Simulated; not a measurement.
The computed numbers are results of PBE, scalar-relativistic (no spin polarisation) in a plane-wave PAW code at 420 eV, Γ-centred 10×10×10 mesh, 0.05 eV Gaussian smearing. The datasets are the program's generated set soft_2.

A compound XSi2 has these computed properties.

```
Space group                                           : I4_1/amd (No. 141)
Conventional cell                                     : a = 4.331 Å, b = 4.331 Å, c = 13.911 Å, α = 90.00°, β = 90.00°, γ = 90.00°
Volume                                                : 21.75 Å³/atom
Band gap                                              : zero (metallic)
Density of states at the Fermi level                  : 0.55 states/(eV·atom)
Bader charges                                         : X 1.33; Si -0.67 e
f electrons (orthogonalised atomic orbitals)          : X 0.22
Formation energy from the elements (0 K, uncorrected) : -0.66 eV/atom
Bulk modulus (Birch–Murnaghan)                        : 78 GPa
Pressure derivative B0′                               : 4.7
```

Sites: X on 4a, Si on 8e.

**Question.** Which element is X?
A. Ba
B. La
C. Cs
D. Ce

**Answer.** B. X is La, so the compound is LaSi2.

The compound is reported in the structure type of the start.

No spin–orbit coupling, a notable omission for heavy elements.

Wall-clock times with 6 atoms in the input, where recorded: PBE fixed-volume relaxation (7 runs), 28 to 45 s each; PBE single point, 42 s. They ran on 4 threads of Intel Xeon Platinum 8488C (Sapphire Rapids). The times give a sense of scale, and aren't a controlled comparison. The hosts were shared, and the program was a development build.
